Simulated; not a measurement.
# AlRh2: rattling a relaxed structure

These are results of DFT PBE, scalar-relativistic, plane waves, PAW, not measurements. Cutoff 420 eV; k points 12×12×16 on the computed 3-atom cell (Γ-centred); Gaussian smearing, width 0.10 eV; no spin polarisation.

The cell below (3 atoms, P6/mmm (No. 191)) is relaxed within its symmetry. It is a trial structure, and others of AlRh2 can lie lower.

```yaml
crystal:
  lattice:
    - [4.29653, 0.00000, 0.00000]
    - [-2.14827, 3.72090, 0.00000]
    - [0.00000, 0.00000, 2.74123]
  atoms:
    - { symbol: Al, position: [0.00000, 0.00000, 0.00000] }
    - { symbol: Rh, position: [0.33333, 0.66667, 0.50000] }
    - { symbol: Rh, position: [0.66667, 0.33333, 0.50000] }
```

For the test a repeat of it with 6 atoms was strained at random by about 1.5 %, the atoms were moved at random (σ = 0.05 Å), and all was relaxed without symmetry on a coarse k mesh with 0.1 eV smearing.

The k mesh leaves about 4 meV/atom of noise in metals.

Q: Is the structure stable against such a distortion?

A: It returns to P6/mmm (No. 191), within 1 meV/atom of the start's energy. So it is a local minimum, stable against the distortions that fit this cell and this draw; softer or longer ones aren't excluded.

Cost: 3 runs of about 2.3 core-minutes in all, on Intel Xeon 6975P-C (Granite Rapids) (shared hosts).